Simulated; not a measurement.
# Structure relaxation of BeF3

These are results of an electronic-structure code, DFT PBE, scalar-relativistic, plane waves, PAW, not measurements. Cutoff 420 eV, Γ-centred k mesh, Gaussian smearing, collinear spin, first started from parallel moments.

The start puts BeF3 on the BiF3 (D0_3) structure type (Fm-3m, No. 225), with Be in place of Bi, at a guessed volume.

```
CELL_PARAMETERS angstrom
0.00000 2.82370 2.82370
2.82370 0.00000 2.82370
2.82370 2.82370 0.00000
ATOMIC_POSITIONS crystal
Be 0.00000 0.00000 0.00000
F 0.50000 0.50000 0.50000
F 0.25000 0.25000 0.25000
F 0.75000 0.75000 0.75000
```

Cell and atoms relax at zero pressure; the relaxation can't lower the symmetry of the start. After a coarse first stage the cell is made exact in the group found at 0.06 Å.

The zero of energy is the elements' standard structures at the same level (F₂ as a molecule); no fitted shifts are applied.

Which crystal results?

It keeps Fm-3m (No. 225). The result still has the BiF3 (D0_3) structure. Conventional cell: a = 5.154 Å. Be has 8 F at 2.23 Å and 6 F at 2.58 Å; F on Wyckoff site b (1 atom of the primitive cell) is coordinated by 8 F at 2.23 Å and 6 Be at 2.58 Å; around F on Wyckoff site c (2 atoms of the primitive cell) lie 4 Be at 2.23 Å, 4 F at 2.23 Å and 6 F at 2.58 Å.

```cif
data_structure
_symmetry_space_group_name_H-M 'Fm-3m'
_symmetry_Int_Tables_number 225
_cell_length_a 5.1542
_cell_length_b 5.1542
_cell_length_c 5.1542
_cell_angle_alpha 90.000
_cell_angle_beta 90.000
_cell_angle_gamma 90.000
_cell_volume 136.93
loop_
_atom_site_label
_atom_site_type_symbol
_atom_site_symmetry_multiplicity
_atom_site_Wyckoff_symbol
_atom_site_fract_x
_atom_site_fract_y
_atom_site_fract_z
_atom_site_occupancy
Be1 Be 4 a 0.00000 0.00000 0.00000 1
F1 F 4 b 0.50000 0.00000 0.00000 1
F2 F 8 c 0.25000 0.75000 0.75000 1
```

What are its volume, energy, gap and moment?

The volume per atom is 8.56 Å³, the density is 3.20 g/cm³ and the energy over the elements is -0.91 eV/atom. The gap on the 16×16×16 mesh is 0 eV (a metal), the net moment per atom is 0.25 μB and the largest site moment is 0.61 μB.

The final run used a 16×16×16 mesh on its 4-atom cell and 0.10 eV smearing. The k mesh leaves about 4 meV/atom of noise in metals. A structure relaxed within its symmetry needn't be a true minimum.

Cost: 2 runs of about 0.62 core-minutes in all, on Arm Neoverse V1 (shared hosts).